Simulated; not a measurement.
# Two states of MnGeO3

```
Mn Ge O
1.0
     2.39167   -1.63455   -4.22634
     0.00000    2.89686   -4.22634
     3.09692    1.63455    4.22634
Mn Ge O
2 2 6
Direct
  0.36170 0.36170 0.08510
  0.63830 0.63830 0.91490
  0.15120 0.15120 0.45360
  0.84880 0.84880 0.54640
  0.55700 0.96000 0.74400
  0.22700 0.55700 0.74400
  0.96000 0.22700 0.74400
  0.44300 0.04000 0.25600
  0.77300 0.44300 0.25600
  0.04000 0.77300 0.25600
```

Level: PBE; 420 eV; 4×4×4 Γ-centred mesh; fermi-dirac occupations (width 0.1 eV); the program, fixed geometry.

State A: Mn1 up, Mn2 up (collinear spin). State B: Mn1 up, Mn2 down (collinear spin).

Q: Compare the two self-consistent states.

A: State B is lower by 19.6 meV an atom at zero smearing.

```csv
state,free energy (meV/atom),largest moment in a small sphere (μB),net moment (μB/cell),gap on mesh (eV),pressure (GPa),largest force (eV/Å)
A,19.4,3.93,9.96,semimetal,2.3,1.69
B,0.0,3.88,0.00,semimetal,1.4,1.60
```

Origin: a known structure type with other elements, at an estimated volume, so it need not be a known compound. Caveats: semilocal functionals often miss the gap of such magnets; the k mesh is coarse if the cell is a metal; atoms or cell far from equilibrium.

Cost: of two timed runs behind this (inputs of 10 atoms), the shorter took 80 s of wall time and the longer 1.8 min, on 2 threads (processor not recorded). The program was a development build.
